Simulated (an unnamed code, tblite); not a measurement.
## A script for MoSO (GFN2-xTB)

These are simulated results from tblite 0.8.0, not measurements. The cell was built from a prototype and was relaxed with r2SCAN in plane waves (unnamed code). It may be hypothetical. It is a single sheet, repeated along a and b, with vacuum along c. All runs are without spin polarisation.

In-plane lattice: a = 2.991 Å, b = 2.991 Å, γ = 120.0°; thickness between the outer nuclei 2.76 Å. Mo has 3 O at 2.07 Å and 3 S at 2.37 Å; O has 3 Mo at 2.07 Å; S has 3 Mo at 2.37 Å.

tblite solves periodic systems at the zone centre alone, so the script builds a cluster of 4×4×1 conventional cells (48 atoms), which folds in a coarse mesh of k points.

The script, run.py:

```python
import json
from ase import Atoms
from ase.build import make_supercell
from ase.units import Bohr, GPa, Hartree
from tblite.interface import Calculator

atoms = Atoms(['Mo', 'O', 'S'],
              cell=[[2.990823, 0.0, 0.0], [-1.495411, 2.590128, -0.0], [0.0, -0.0, 29.952372]],
              scaled_positions=[[0.333333, 0.666667, 0.305826], [0.666667, 0.333333, 0.343835], [0.666667, 0.333333, 0.25177]],
              pbc=True)
cluster = make_supercell(atoms, [[4, 0, 0], [0, 4, 0], [0, 0, 1]])
calc = Calculator('GFN2-xTB', cluster.numbers, cluster.positions / Bohr, lattice=cluster.cell[:] / Bohr, periodic=cluster.pbc)
calc.set('temperature', 0.02 / Hartree)
calc.set('max-iter', 150)
res = calc.singlepoint()
levels = res.get('orbital-energies') * Hartree
nv = round(res.get('orbital-occupations').sum() / 2)
cells = len(cluster) // len(atoms)
out = {'energy_per_cell': res.get('energy') * Hartree / cells, 'homo': levels[nv - 1], 'lumo': levels[nv],
       'stress': (-res.get('virial') * Hartree / cluster.get_volume() / GPa).tolist(), 'charges': res.get('charges')[:len(atoms)].tolist(), 'electrons': 2 * nv / cells}
json.dump(out, open('results.json', 'w'))
for key, value in out.items():
    print(key, value)
```

Command: `python run.py`.

The log:

```
------------------------------------------------------------
  cycle        total energy    energy error   density error
------------------------------------------------------------
      1     -143.1405382331  -1.4340178E+02   4.7920248E-01
      2     -142.6793946502   4.6114358E-01   7.4058342E-01
      3     -151.4111859411  -8.7317913E+00   1.9595969E-01
      4     -149.5999912886   1.8111947E+00   2.3708864E-01
      5     -151.9583825064  -2.3583912E+00   8.9504327E-02
      6     -152.2075481715  -2.4916567E-01   3.8213938E-02
      7     -152.2439870091  -3.6438838E-02   1.2091409E-02
      8     -152.2411393723   2.8476368E-03   1.0390542E-02
      9     -152.2433057575  -2.1663852E-03   5.2530640E-03
     10     -152.2462357834  -2.9300259E-03   1.4795102E-03
     11     -152.2463273509  -9.1567473E-05   1.1608900E-03
     12     -152.2463442130  -1.6862121E-05   8.9022539E-04
     13     -152.2463621012  -1.7888243E-05   4.4813836E-04
     14     -152.2463636801  -1.5788698E-06   2.9579074E-04
     15     -152.2463645494  -8.6927511E-07   8.8161196E-05
     16     -152.2463646142  -6.4779300E-08   5.0396639E-05
     17     -152.2463646430  -2.8845193E-08   2.5285204E-05
     18     -152.2463646511  -8.0741245E-09   7.5090994E-06
------------------------------------------------------------

energy_per_cell -258.92716245794037
homo -12.792717329600588
lumo -11.197197934492772
stress [[0.5016295693850411, 6.105423206815713e-06, 1.393468291821093e-05], [6.105423206839141e-06, 0.5016508095421528, -9.806549132252606e-06], [1.3934682918179595e-05, -9.806549132233878e-06, 1.7230670183636227]]
charges [0.5477161036386791, -0.39022525200807157, -0.15749357845215792]
electrons 18.0
```

The cycle table is in hartree for the whole cluster, and the lines after it are in eV (the energy for one cell). The printed stress is in GPa and positive in compression, and the pressure is its mean diagonal, here averaged over the vacuum too.

GFN2-xTB gives a gap of 1.60 eV. On the same cell, plane-wave PBE (unnamed code, 12×12×1 k points and the special points) gives a gap of 1.07 eV and r2SCAN a gap of 1.17 eV; on shared hosts these took about 13 and 33 core-seconds on the 3-atom cell. Semilocal gaps usually lie below measured ones. xTB was fitted to molecules, so gaps, charges and pressures of solids can be far off, and the gap also depends on the size of the cluster.

xTB was fitted mostly to molecules, and a small cluster samples few k points, so gaps, pressures and kinks along a curve can be far from a solid's.

Spin-orbit coupling is left out.
